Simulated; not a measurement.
All numbers below come from an electronic-structure code, DFT PBE, scalar-relativistic, plane waves, PAW. All cells share a 420 eV cutoff and Γ-centred k meshes spaced at most about 0.3 Å⁻¹ (about 0.25 or finer for metals, 2π included). No spin polarisation.

Each guess is relaxed in cell and atoms at zero pressure, on a coarse mesh first where it starts far from rest and then on a converged one. The steps can't lower the symmetry of the start, but it can rise. Energies are static (0 K, no zero-point motion).

Two unrelaxed guesses for La2AlN2:

A.

```
La Al N
1.0
     7.58490    0.00000    0.00000
     0.00000    7.58490    0.00000
     0.00000    0.00000    3.68212
La Al N
4 2 4
Direct
  0.32624 0.82624 0.50000
  0.82624 0.67376 0.50000
  0.17376 0.32624 0.50000
  0.67376 0.17376 0.50000
  0.50000 0.50000 0.00000
  0.00000 0.00000 0.00000
  0.12135 0.62135 0.00000
  0.62135 0.87865 0.00000
  0.87865 0.37865 0.00000
  0.37865 0.12135 0.00000
```

B.

```
La Al N
1.0
     4.04542   -4.10021    0.00000
     4.04542    4.10021    0.00000
     0.00000    0.00000    3.91709
La Al N
2 1 2
Direct
  0.22600 0.22600 0.50000
  0.77400 0.77400 0.50000
  0.00000 0.00000 0.00000
  0.75000 0.25000 0.00000
  0.25000 0.75000 0.00000
```

**Question.** Where do they end, and which end is lower?

**Answer.** A ends lower, by 228 meV/atom. A: P4/mbm at 21.2 Å³/atom → P4/mbm at 17.4 Å³/atom; B: Cmmm at 26.0 Å³/atom → Cmmm at 22.9 Å³/atom. Counting N atoms around Al and La (those within 1.25 times the shortest such distance or 1.15 times the sum of covalent radii, 1.27 where that leaves under three; a plus sign parts nearer from farther groups; the shortest distance is added where it exceeds 1.18 times the sum of covalent radii), the end of A has La 2+4, Al 4 from 2.6 Å and the end of B has La 4, Al 2. End of A. Conventional cell: a = 7.043 Å, c = 3.507 Å. Around La lie 2 N at 2.48 Å, 4 N at 2.88 Å, 1 La at 3.11 Å and 4 Al at 3.19 Å; around Al lie 4 N at 2.62 Å and 8 La at 3.19 Å; N has 2 La at 2.48 Å, 2 Al at 2.62 Å and 4 La at 2.88 Å. End of B. Conventional cell: a = 6.072 Å, b = 11.374 Å, c = 3.321 Å. Around La lie 4 N at 2.55 Å; Al is surrounded by 2 N at 1.80 Å; N has 1 Al at 1.80 Å, 1 N at 2.47 Å and 4 La at 2.55 Å.

Ends held by symmetry can be saddle points. Neither end is the lowest form computed: that has space group I4/mmm (No. 139) and lies 0.43 eV/atom below the better end. In Cmmm an odd number of electrons in the primitive cell allows no gap without spin; a larger cell or a magnetic state could open one. Some structure types and database cells were kept out of the candidates from the start, so a known form may be missing.
